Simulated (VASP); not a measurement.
Write the native input for VASP 6.6.1 that does the following.

| Quantity | Value |
| --- | --- |
| Task | single point |
| Functional | LDA |
| Potentials or basis | VASP PAW LDA potentials, release 64 (Ti_sv, O) |
| Cutoff | 520 eV |
| k mesh | 7 × 7 × 7 |
| Occupations | gaussian, width 0.05 eV |
| Spin | collinear spin, antiferromagnetic start |
| Starting moments | [1.0, -1.0, 0.0, 0.0] μB |
| Supercell matrix | [0, 1, 1, 1, 0, 1, 1, 1, 0] |
| Further INCAR settings | ALGO = Normal; EDIFF = 1e-07; NBANDS = 30 |

The structure of TiO lies in POSCAR:

```
TiO
1.0
   -1.5047170800      2.6062464300      2.9370586300
    3.0094341500      0.0000000000      2.9370586300
    1.5047170700      2.6062464300      0.0000000000
Ti O
2 2
Direct
    0.0000000000      0.0000000000      0.0000000000
    0.5000000000      0.5000000000      0.5000000000
    0.0833333333      0.4166666667      0.2500000000
    0.5833333333      0.9166666667      0.7500000000
```

The cell comes from a database or a generator and needn't be the stable form of this composition.

One way to write it, as run:

INCAR

```
SYSTEM = TiO
PREC = Accurate
ENCUT = 520
EDIFF = 1E-7
ISMEAR = 0
SIGMA = 0.05
LREAL = .False.
LASPH = .True.
NELM = 60
ALGO = Normal
ISIF = 2
LWAVE = .False.
LCHARG = .False.
ISPIN = 2
MAGMOM = 1 -1 0 0
LORBIT = 11
LMAXMIX = 4
GGA = CA
NBANDS = 30
```

KPOINTS

```
regular mesh
0
Gamma
  7 7 7
  0 0 0
```

Potentials or basis: VASP PAW LDA potentials, release 64 (Ti_sv, O).

Command:

```console
$ cat potpaw_LDA.64/Ti_sv/POTCAR potpaw_LDA.64/O/POTCAR > POTCAR
$ mpirun -np 1 vasp_std > vasp.out
```

Results of the run:

| Property | Result |
| --- | --- |
| Pressure | -38.1 GPa |
| Band gap on the k mesh | none (metal or under the smearing width) |
| Net moment | 0.00 μB per cell |
| Valence electrons inside the program's atomic spheres | Ti 10.16; O 4.92 |

Caveat: the pressure on the cell as given is tens of GPa; semilocal functionals often make such compounds metallic where correlation or magnetic order opens a gap, which also shifts bond lengths.

Wall time 2.7 min on 1 thread of Intel(R) Xeon(R) Platinum 8375C CPU @ 2.90GHz (Ice Lake) (shared host), peak memory 0.24 GiB.
